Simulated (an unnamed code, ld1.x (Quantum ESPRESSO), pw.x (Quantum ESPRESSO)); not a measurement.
pw.x on fcc H: one setting changed

Potential: norm-conserving RRKJ (Kleinman–Bylander form), ld1.x (Quantum ESPRESSO) 7.5, PBE; core none, reference 1s1; waves: 1s (bound): rc 1.55 bohr; 2p channel at -0.15 Ry: rc 1.55 bohr; local part: all-electron potential smoothed inside 1.16 bohr (lloc = -2); core correction: none.

The reference run (k-mesh 18³, cutoffs 40/160 Ry, Fermi–Dirac 0.01 Ry, mixing_beta 0.4, conv_thr 1e-9, no spin) gives 0.02 GPa at 2.975 Å³/atom, where all-electron LAPW gives -0.20 GPa. This run, with its own iteration cap, changes smearing to fermi, a wrong or extreme entry chosen on purpose.

```
&control
  calculation='scf', prefix='x', pseudo_dir='./', outdir='./tmp', tstress=.true., disk_io='none'
/
&system
  ibrav=0, nat=1, ntyp=1, ecutwfc=40, ecutrho=160, nbnd=7,
  occupations='smearing', smearing='fermi', degauss=0.01
/
&electrons
  conv_thr=1e-09, mixing_beta=0.4, electron_maxstep=70
/
ATOMIC_SPECIES
H 1.0 H.UPF
CELL_PARAMETERS angstrom
  0.00000000 1.14152561 1.14152561
  1.14152561 0.00000000 1.14152561
  1.14152561 1.14152561 0.00000000
ATOMIC_POSITIONS crystal
H 0.0000 0.0000 0.0000
K_POINTS automatic
18 18 18 0 0 0
```

```bash
pw.x < H.scf.in > H.scf.out
```

Task: How does the run end?

Result: It stops with "set_occupations: smearing fermi unknown".

```
Error in routine  set_occupations (1):
      smearing fermi unknown
```

One of the runs behind this took 0.22 s of wall time on one thread of Arm Neoverse V2. The host was shared with other jobs.
